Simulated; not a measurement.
NaCr:

```xyz
2
Lattice="3.2638 0.0000 0.0000 0.0000 3.2638 0.0000 0.0000 0.0000 3.2638" Properties=species:S:1:pos:R:3 pbc="T T T"
Na    1.6319    1.6319    1.6319
Cr    0.0000    0.0000    0.0000
```

The cell was built by a generator and needn't be a form met in nature.

* Program: an electronic-structure code
* Task: single point
* Functional: PBE
* Potentials or basis: all-electron LAPW, scalar-relativistic
* Cutoff: 201 eV (chosen from the basis error)
* Basis error allowed: 0.001 eV/atom
* k mesh: 8 × 8 × 8
* Occupations: fermi-dirac, width 0.05 eV
* Spin: collinear spin, ferromagnetic start
* Starting moments: [0.0, 3.0] μB

On this cell: pressure 15.4 GPa; largest force zero by symmetry; net moment 4.52 μB per cell; site moments Na +0.06; Cr +4.21 μB; band gap on the k mesh none (metal or under the smearing width).

The same run follows on a disturbed copy (atoms moved at random, drawn with an rms of 0.05 Å):

```
Na Cr
1.0
     3.26383    0.00000    0.00000
     0.00000    3.26383    0.00000
     0.00000    0.00000    3.26383
Na Cr
1 1
Direct
  0.49762 0.50055 0.50927
  0.00640 0.99366 0.00742
```

Task: What does the disturbed cell give?

Result: The energy (extrapolated to zero smearing) moves by +1.4 meV/atom; pressure 15.5 GPa; largest force 0.147 eV/Å; net moment 4.52 μB per cell; site moments Na +0.06; Cr +4.19 μB; band gap on the k mesh none (metal or under the smearing width).

Forces in eV/Å, atoms in the order of the input:
```
Na   0.114 -0.089 -0.024
Cr  -0.114  0.089  0.024
```

Caveats: so large a pressure means that the cell lies far from this level's equilibrium, or that cutoff or potentials fall short (some runs).

Cost: of two timed runs behind this (PBE single point; inputs of 2 atoms), the shorter took 5.7 s of wall time and the longer 51 s, on 2 threads of Arm Neoverse V2. Launch command: `dft run input.yaml --threads 2 --pin off --max-ram 6144MiB --backend cpu --events-out ev --progress --plain --runs-dir out`. The hosts were shared, so the times are rough. The program was a development build.
